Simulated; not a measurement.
## N started midway between two neighbours in zincblende SiC, 65 atoms, charge −1

Method: DFT, PBEsol, PAW, plane waves.

Command (of this form; memory limits and the device number are left out):

```sh
dft run in.yaml --threads 7 --pin off --runs-dir r --events-out ev --progress --plain
```

The input less its lattice and atoms:

```yaml
crystal:
  symmetry: { detect: false }
kpoints:
  mp_grid: { grid: [1, 1, 1], shift: [0.25, 0.25, 0.25] }
hamiltonian:
  xc: pbesol
total_charge: -1
scf:
  occupations: { method: fermi_dirac, width: 0.01 }
relax:
  f_tol: 0.03
  max_steps: 80
  escape_saddle: false
  adjacent_minimum: "off"
output:
  forces: true
  eigenvalues: true
  populations: true
  charged_corrections: { epsilon: 9.7 }
```

Start:

```xyz
65
Lattice="8.7137 0.0000 0.0000 0.0000 8.7137 0.0000 0.0000 0.0000 8.7137" Properties=species:S:1:pos:R:3 pbc="T T T"
Si    0.0035    0.0247    8.7045
Si    8.7090    0.0525    4.3434
Si    8.7066    4.3496    8.6906
Si    8.7132    4.3616    4.3565
Si    4.3525    8.7034    8.6955
Si    4.3570    8.6786    4.3587
Si    4.3532    4.4055    8.6998
Si    4.0342    4.0556    3.9998
Si    2.1657    2.1609    0.0057
Si    2.2058    2.1893    4.3813
Si    2.1662    6.4911    8.7052
Si    2.1980    6.5565    4.3322
Si    6.5805    2.1805    8.7132
Si    6.5368    2.1879    4.3662
Si    6.5478    6.5540    0.0111
Si    6.5482    6.4815    4.3589
Si    2.1690    0.0263    2.1527
Si    2.1753    0.0046    6.5339
Si    2.1860    4.3385    2.1727
Si    2.1885    4.3702    6.5413
Si    6.5525    0.0145    2.2179
Si    6.5151    0.0049    6.5412
Si    6.5535    4.3659    2.1733
Si    6.5253    4.3939    6.5347
Si    8.7064    2.1453    2.1402
Si    0.0097    2.1671    6.5617
Si    8.7136    6.5177    2.1899
Si    8.6957    6.5039    6.5730
Si    4.3578    2.1958    2.1801
Si    4.3722    2.1343    6.5474
Si    4.3513    6.5431    2.1875
Si    4.3612    6.5533    6.5377
C     1.0912    1.0500    1.0728
C     1.0840    1.0683    5.4611
C     1.0926    5.4551    1.0965
C     1.0740    5.4393    5.4763
C     5.4473    1.0778    1.0911
C     5.4437    1.0852    5.4755
C     5.4533    5.4258    1.0857
C     5.7825    5.7577    5.7518
C     3.2815    3.2783    1.1075
C     3.2903    3.2751    5.4456
C     3.3008    7.6108    1.0950
C     3.2785    7.6464    5.4532
C     7.5929    3.2494    1.0530
C     7.6453    3.2741    5.4430
C     7.6221    7.6585    1.0860
C     7.6208    7.6147    5.4604
C     3.3073    1.0634    3.2493
C     3.2651    1.0849    7.6205
C     3.2774    5.4405    3.2722
C     3.2426    5.4675    7.6311
C     7.5979    1.0649    3.2557
C     7.5964    1.1035    7.6487
C     7.6376    5.4897    3.2553
C     7.6111    5.4724    7.6104
C     1.1021    3.2897    3.2691
C     1.1018    3.2511    7.6185
C     1.0995    7.6274    3.2553
C     1.0938    7.6286    7.6585
C     5.4353    3.2738    3.2800
C     5.4568    3.2639    7.6384
C     5.4199    7.6485    3.2626
C     5.4221    7.6484    7.6233
N     4.9122    4.8876    4.9001
```

Steps:

| step | energy less the first (eV) | largest force component (eV/Å) |
| --- | --- | --- |
| start | 0.000 | 6.191 |
| 1 | -3.104 | 2.139 |
| 2 | -3.770 | 1.846 |
| 3 | -4.143 | 1.017 |
| 4 | -4.385 | 1.082 |
| 5 | -4.502 | 0.745 |
| 6 | -4.582 | 0.542 |
| 7 | -4.625 | 0.355 |
| 8 | -4.635 | 0.184 |
| 9 | -4.636 | 0.087 |
| 10 | -4.637 | 0.030 |

A structure on the way, about -3.77 eV from the start:

```xyz
65
Lattice="8.7137 0.0000 0.0000 0.0000 8.7137 0.0000 0.0000 0.0000 8.7137" Properties=species:S:1:pos:R:3 pbc="T T T"
Si    8.7073    0.0017    8.7052
Si    0.0197    0.0162    4.3507
Si    0.0216    4.3545    0.0207
Si    8.7007    4.3612    4.3558
Si    4.3473    0.0194    0.0161
Si    4.3562    8.7118    4.3588
Si    4.3572    4.3575    8.6968
Si    4.1573    4.1123    4.1691
Si    2.1669    2.1709    8.6890
Si    2.1079    2.1113    4.3209
Si    2.1832    6.5324    8.7078
Si    2.1932    6.5044    4.3513
Si    6.5071    2.1833    8.7022
Si    6.4979    2.1946    4.3437
Si    6.5410    6.5460    0.0170
Si    6.6103    6.6245    4.3949
Si    2.1690    8.6853    2.1686
Si    2.1825    8.7134    6.5262
Si    2.1328    4.3406    2.1317
Si    2.1883    4.3445    6.4944
Si    6.5189    8.7098    2.1733
Si    6.5448    0.0225    6.5366
Si    6.5037    4.3452    2.1878
Si    6.6178    4.4149    6.6187
Si    8.6872    2.1726    2.1664
Si    8.7056    2.1848    6.5151
Si    8.7106    6.5290    2.1781
Si    0.0194    6.5522    6.5330
Si    4.3279    2.1160    2.1130
Si    4.3447    2.2031    6.4914
Si    4.3525    6.5006    2.1896
Si    4.4084    6.6199    6.6167
C     1.0804    1.0902    1.0813
C     1.0739    1.0741    5.4410
C     1.0844    5.4425    1.0817
C     1.0922    5.4461    5.4363
C     5.4399    1.0749    1.0724
C     5.4403    1.0989    5.4338
C     5.4436    5.4473    1.0902
C     5.7757    5.8023    5.7784
C     3.2542    3.2561    1.0553
C     3.1409    3.1467    5.4080
C     3.2652    7.6208    1.0838
C     3.2835    7.6073    5.4480
C     7.6217    3.2777    1.0900
C     7.6009    3.2924    5.4511
C     7.6347    7.6348    1.1057
C     7.6946    7.7015    5.4545
C     3.2473    1.0617    3.2478
C     3.2738    1.0925    7.6159
C     3.1843    5.4255    3.1813
C     3.2922    5.4446    7.5973
C     7.6208    1.1010    3.2762
C     7.6327    1.1069    7.6223
C     7.6002    5.4371    3.2869
C     7.7021    5.4688    7.7091
C     1.0625    3.2518    3.2508
C     1.0899    3.2771    7.6134
C     1.0853    7.6194    3.2706
C     1.1032    7.6342    7.6261
C     5.4193    3.1531    3.1412
C     5.4427    3.2918    7.5980
C     5.4506    7.6105    3.2801
C     5.4671    7.7081    7.7022
N     5.0884    4.8582    5.1262
```

End:

```
Si C N
1.0
     8.71371    0.00000    0.00000
     0.00000    8.71371    0.00000
     0.00000    0.00000    8.71371
Si C N
32 32 1
Direct
  0.00034 0.00017 0.99837
  0.00012 0.00087 0.49942
  0.00133 0.49981 0.00060
  0.99831 0.50094 0.49911
  0.49955 0.00256 0.00241
  0.50022 0.00041 0.49829
  0.50039 0.49953 0.99824
  0.47936 0.47121 0.48327
  0.24865 0.25011 0.99788
  0.24056 0.24112 0.49665
  0.25143 0.74888 0.99759
  0.25116 0.74918 0.50096
  0.74960 0.24973 0.00136
  0.74824 0.25233 0.49845
  0.75130 0.75108 0.99994
  0.75977 0.76260 0.49301
  0.24922 0.99784 0.24777
  0.24827 0.00007 0.74923
  0.24810 0.49907 0.24761
  0.25198 0.49879 0.74577
  0.75024 0.00179 0.24744
  0.75074 0.00319 0.74990
  0.74864 0.50030 0.24735
  0.74477 0.50185 0.75046
  0.99871 0.24991 0.24827
  0.99875 0.25251 0.74824
  0.00170 0.74997 0.24757
  0.99803 0.74902 0.74988
  0.49828 0.24626 0.24365
  0.49821 0.25112 0.74869
  0.50120 0.74920 0.24959
  0.50693 0.76318 0.75551
  0.12485 0.12496 0.12409
  0.12055 0.12257 0.62496
  0.12744 0.62524 0.12416
  0.12460 0.62540 0.62413
  0.62527 0.12486 0.12451
  0.62465 0.12656 0.62394
  0.62492 0.62602 0.12369
  0.65740 0.67098 0.64397
  0.37329 0.37514 0.12297
  0.35916 0.35826 0.61996
  0.37523 0.87390 0.12454
  0.37527 0.87659 0.62501
  0.87579 0.37538 0.12478
  0.87330 0.37789 0.62366
  0.87675 0.87640 0.12485
  0.87960 0.88204 0.62543
  0.37324 0.12311 0.37188
  0.37415 0.12465 0.87519
  0.37499 0.62341 0.37397
  0.37898 0.62668 0.87083
  0.87501 0.12589 0.37445
  0.87619 0.12754 0.87516
  0.87593 0.62609 0.37146
  0.87760 0.62365 0.87953
  0.12285 0.37457 0.37326
  0.12555 0.37648 0.87393
  0.12579 0.87439 0.37494
  0.12515 0.87430 0.87460
  0.62338 0.36925 0.36387
  0.62495 0.37163 0.88050
  0.62592 0.87871 0.37050
  0.62748 0.88484 0.88285
  0.57737 0.52884 0.63346
```

The calculation finished and met its thresholds.

Time: 47 s of wall time on 7 threads of a Neoverse-V2 processor, on a host shared with other runs; peak host memory 1.2 GiB.

Task: How much energy did the relaxation gain, and which atom moved most?

Result: 4.64 eV in 10 steps, from a start with small random displacements (neighbours that lie too close to an added atom are first pushed off); atom 65 (N) moved 0.69 Å, the median atom 0.04 Å (drift of the whole cell removed).

The one k point has no symmetry partners, which can distort the end along one axis.
